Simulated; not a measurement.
All numbers below come from DFT PBE, scalar-relativistic, plane waves, PAW. Settings: cutoff 420 eV, Γ-centred meshes spaced at most about 0.3 Å⁻¹, and about 0.25 Å⁻¹ or finer for metals (2π included), Gaussian smearing. Cells run with spin keep no moment; the others have no spin polarisation.

These are static total energies at zero pressure.

Compare these two cells of NbTe8Mo3, each relaxed at this level.

A.

```yaml
crystal:
  lattice:
    - [3.59004, 0.00000, 0.00000]
    - [-1.79502, 3.10907, 0.00000]
    - [0.00000, 0.00000, 29.99143]
  atoms:
    - { symbol: Nb, position: [0.66667, 0.33333, 0.50000] }
    - { symbol: Te, position: [0.33333, 0.66667, 0.94011] }
    - { symbol: Te, position: [0.33333, 0.66667, 0.43728] }
    - { symbol: Te, position: [0.66667, 0.33333, 0.68902] }
    - { symbol: Te, position: [0.66667, 0.33333, 0.19121] }
    - { symbol: Te, position: [0.33333, 0.66667, 0.05989] }
    - { symbol: Te, position: [0.33333, 0.66667, 0.56272] }
    - { symbol: Te, position: [0.66667, 0.33333, 0.80879] }
    - { symbol: Te, position: [0.66667, 0.33333, 0.31098] }
    - { symbol: Mo, position: [0.33333, 0.66667, 0.74889] }
    - { symbol: Mo, position: [0.33333, 0.66667, 0.25111] }
    - { symbol: Mo, position: [0.66667, 0.33333, 0.00000] }
```

B.

```yaml
crystal:
  lattice:
    - [3.55083, 0.00000, 0.00000]
    - [-1.77541, 3.07511, 0.00000]
    - [0.00000, 0.00000, 31.41654]
  atoms:
    - { symbol: Nb, position: [0.00000, 0.00000, 0.00000] }
    - { symbol: Te, position: [0.66667, 0.33333, 0.19498] }
    - { symbol: Te, position: [0.66667, 0.33333, 0.44142] }
    - { symbol: Te, position: [0.66667, 0.33333, 0.68785] }
    - { symbol: Te, position: [0.66667, 0.33333, 0.93924] }
    - { symbol: Te, position: [0.33333, 0.66667, 0.06076] }
    - { symbol: Te, position: [0.33333, 0.66667, 0.31215] }
    - { symbol: Te, position: [0.33333, 0.66667, 0.55858] }
    - { symbol: Te, position: [0.33333, 0.66667, 0.80502] }
    - { symbol: Mo, position: [0.00000, 0.00000, 0.25358] }
    - { symbol: Mo, position: [0.00000, 0.00000, 0.50000] }
    - { symbol: Mo, position: [0.00000, 0.00000, 0.74642] }
```

Question: Which would you expect to be lower, and how large is the difference?

Answer: A is lower, by 134 meV/atom. A has Nb and Mo ordered on 2H molybdenite sites, space group P-6m2 (No. 187), 27.9 Å³/atom and no gap on its mesh; B has space group P-3m1 (No. 164), 28.6 Å³/atom and no gap. In A, Nb is surrounded by 6 Te at 2.80 Å; around Te on its first site lie 3 Mo at 2.74 Å; around Mo on a site of symmetry 3m lie 6 Te at 2.74 Å; 4 more sites not described. In B, Nb has 6 Te at 2.80 Å and 6 Nb at 3.55 Å; Te on its first site is surrounded by 3 Mo at 2.76 Å; around Mo on a site of symmetry 3m lie 6 Te at 2.75–2.76 Å; 4 more sites not described. Both come from invented guesses. Shaken at random and relaxed again, A came back.

No dispersion correction is applied, so the spacing and binding between layers, chains or molecules are poorly described (P-6m2, P-3m1), and this can change margins and order among such cells. These runs have no spin–orbit coupling, which can matter for Te. Cells without such a test can be saddle points.

The preference for A follows the metal coordination: its layers are trigonal prismatic, whereas those of B are octahedral. Bond lengths hardly separate the two, with Nb–Te at 2.80 Å in both, so the difference probably lies in how the d levels split. In a prismatic field, the two d electrons of Mo(IV) fill a single, mainly d(z²)-derived band that is separated from the higher d states. In an octahedral field they only partly fill the t2g manifold, which gains less energy. Nb(IV) has one d electron fewer, which leaves the corresponding band in its layer half-filled and suggests why A has no gap even though prismatic MoTe2 is a semiconductor.

The 134 meV/atom applies to undistorted octahedral layers. Octahedral MoTe2 is known to lower its energy by forming zigzag metal–metal chains, and the distorted form lies close to the prismatic one. B has only one metal atom per layer in its cell and so cannot distort this way; the margin therefore probably overstates the cost of octahedral coordination once such chains are allowed.
